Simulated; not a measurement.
# VIr: the cost of one run

Computed with an electronic-structure code (DFT PBE, scalar-relativistic, plane waves, PAW, unless a step's input says otherwise).

## (1) The structure to begin with

It takes space group P4/mmm (No. 123, tetragonal). The conventional cell has a = 2.770 Å, b = 2.770 Å, c = 3.651 Å, α = 90.00°, β = 90.00°, γ = 90.00°. V (site symmetry 4/mmm) is surrounded by 8 Ir at 2.68 Å and 4 V at 2.77 Å. Around Ir (site symmetry 4/mmm) lie 8 V at 2.68 Å and 4 Ir at 2.77 Å.

As a file:

```xyz
2
Lattice="2.7697 0.0000 0.0000 0.0000 2.7697 0.0000 0.0000 0.0000 3.6510" Properties=species:S:1:pos:R:3 pbc="T T T"
V     1.3849    1.3849    1.8255
Ir    0.0000    0.0000    0.0000
```

(A quick probe on a coarse mesh, which set the mesh and smearing, is not shown.)

## (3) Full relaxation

Input file input.yaml:

```yaml
crystal:
  lattice:
    - [2.7697372619, 0.0, 0.0]
    - [0.0, 2.7697372619, 0.0]
    - [0.0, 0.0, 3.651]
  atoms:
    - { symbol: V, position: [0.5, 0.5, 0.5], spin: 0.42 }
    - { symbol: Ir, position: [0.0, 0.0, 0.0] }
basis:
  ecutwfc: 420
kpoints:
  mp_grid: { grid: [20, 20, 16] }
hamiltonian:
  xc: pbe
scf:
  occupations: { method: gaussian, width: 0.1 }
output:
  forces: true
  stress: true
  eigenvalues: true
  populations: true
magnetization:
  spin_polarized: true
relax:
  adjacent_minimum: "off"
  f_tol: 0.01
  max_steps: 80
  cell: { stress_tol: 0.05 }
```

On the command line:

```
$ dft run input.yaml --threads 1 --pin off --max-ram 2560MiB --backend cpu --events-out ev --progress --plain --runs-dir out
```

**Question.** How long does this run take on 1 thread of Intel Xeon Platinum 8488C (Sapphire Rapids), shared host, and how much memory does it need?

About 3.1 min, with a peak of 0.84 GiB.
